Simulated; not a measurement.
```cif
data_structure
_symmetry_space_group_name_H-M 'P 1'
_symmetry_Int_Tables_number 1
_cell_length_a 3.8467
_cell_length_b 3.8467
_cell_length_c 3.8467
_cell_angle_alpha 60.000
_cell_angle_beta 60.000
_cell_angle_gamma 60.000
_cell_volume 40.25
loop_
_atom_site_label
_atom_site_type_symbol
_atom_site_fract_x
_atom_site_fract_y
_atom_site_fract_z
_atom_site_occupancy
Li1 Li 0.00000 0.00000 0.00000 1
Br1 Br 0.50000 0.50000 0.50000 1
```

```yaml
orbitals: PBE
datasets: all-electron datasets in plane waves (scalar-relativistic, Gaussian nuclei)
k_mesh: 4×4×4
empty_bands: 259
response_cutoff: 200 eV
wave_cutoff: 3300 eV
frequencies: contour deformation
q_→_0_term: analytic weight of Carrier, Rohra and Görling
band_sums: cut at the band count
spin-orbit_coupling: off
```

Program: an electronic-structure code. The Kohn-Sham gap (direct at Γ) is 5.08 eV and the electronic dielectric constant on this mesh 3.4.

(1) What G0W0 gap follows between the same band edges?

## Answers

(1) 7.34 eV, a change of +2.25 eV. The valence edge moves by -1.67 eV (Z = 0.80) and the conduction edge by +0.58 eV (Z = 0.84).

The cell is a model at fixed atoms and needn't be the relaxed known crystal. The mesh is coarse, so these are values at the stated settings, not converged ones. Band sums or response are cut, so the gap isn't at its basis limit.
